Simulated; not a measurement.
La6N, before and after

This trial cell of La6N was written down by chemical analogy (P-3m1, No. 164). Its size is a guess.

start.cif

```cif
data_structure
_symmetry_space_group_name_H-M 'P-3m1'
_symmetry_Int_Tables_number 164
_cell_length_a 3.6500
_cell_length_b 3.6500
_cell_length_c 16.2000
_cell_angle_alpha 90.000
_cell_angle_beta 90.000
_cell_angle_gamma 120.000
_cell_volume 186.91
loop_
_atom_site_label
_atom_site_type_symbol
_atom_site_symmetry_multiplicity
_atom_site_Wyckoff_symbol
_atom_site_fract_x
_atom_site_fract_y
_atom_site_fract_z
_atom_site_occupancy
La1 La 2 d 0.66667 0.33333 0.41670 1
La2 La 2 d 0.33333 0.66667 0.08330 1
La3 La 2 c 0.00000 0.00000 0.75000 1
N1 N 1 a 0.00000 0.00000 0.00000 1
```

All numbers below come from an electronic-structure code, DFT PBE, scalar-relativistic, plane waves, PAW. Cutoff 420 eV, Gaussian smearing, Γ-centred meshes. Cell and atoms relax first on a coarse mesh, the cell is then made exact in the group found at 0.06 to 0.08 Å, and last on a converged mesh; the steps can't lower the symmetry of their start. No spin polarisation.

end.cif

```cif
data_structure
_symmetry_space_group_name_H-M 'P-3m1'
_symmetry_Int_Tables_number 164
_cell_length_a 3.7078
_cell_length_b 3.7078
_cell_length_c 19.0085
_cell_angle_alpha 90.000
_cell_angle_beta 90.000
_cell_angle_gamma 120.000
_cell_volume 226.32
loop_
_atom_site_label
_atom_site_type_symbol
_atom_site_symmetry_multiplicity
_atom_site_Wyckoff_symbol
_atom_site_fract_x
_atom_site_fract_y
_atom_site_fract_z
_atom_site_occupancy
La1 La 2 d 0.66667 0.33333 0.41833 1
La2 La 2 d 0.33333 0.66667 0.07444 1
La3 La 2 c 0.00000 0.00000 0.73748 1
N1 N 1 a 0.00000 0.00000 0.00000 1
```

The symmetry stays P-3m1 (No. 164). The volume per atom grows by 21.1 %, from 26.7 to 32.3 Å³. The shortest distance goes from 2.50 Å (La–N) to 2.57 Å (La–N). The ratio c/a of the conventional cell changes by a factor of 1.16.

```
Volume per atom                            : 32.33 Å³
Density                                    : 6.22 g/cm³
Formation energy                           : −0.36 eV/atom
Gap on the 12×12×2 mesh of the 7-atom cell : 0 eV (a metal)
```

Energies over the elements count from the elements' standard structures at the same level (N₂ as a molecule), with no fitted energy shifts. A negative formation energy is needed for stability but isn't enough: competing phases decide.

The last run used Gaussian smearing of 0.10 eV. The cell is a metal run without spin; a magnetic state may lie lower. A structure relaxed within its symmetry needn't be a true minimum.

Cost: of two of the runs behind this (PBE cell relaxation; inputs of 7 atoms), the shorter needed 71 s of wall time and the longer 6.7 min, on one thread of Intel Xeon at 2.5 GHz (Skylake/Cascade Lake). Launch command: `dft run input.yaml --threads 1 --pin off --max-ram 2560MiB --backend cpu --events-out ev --progress --plain --runs-dir out`. The hosts were shared, so the times are rough. The program was a development build.
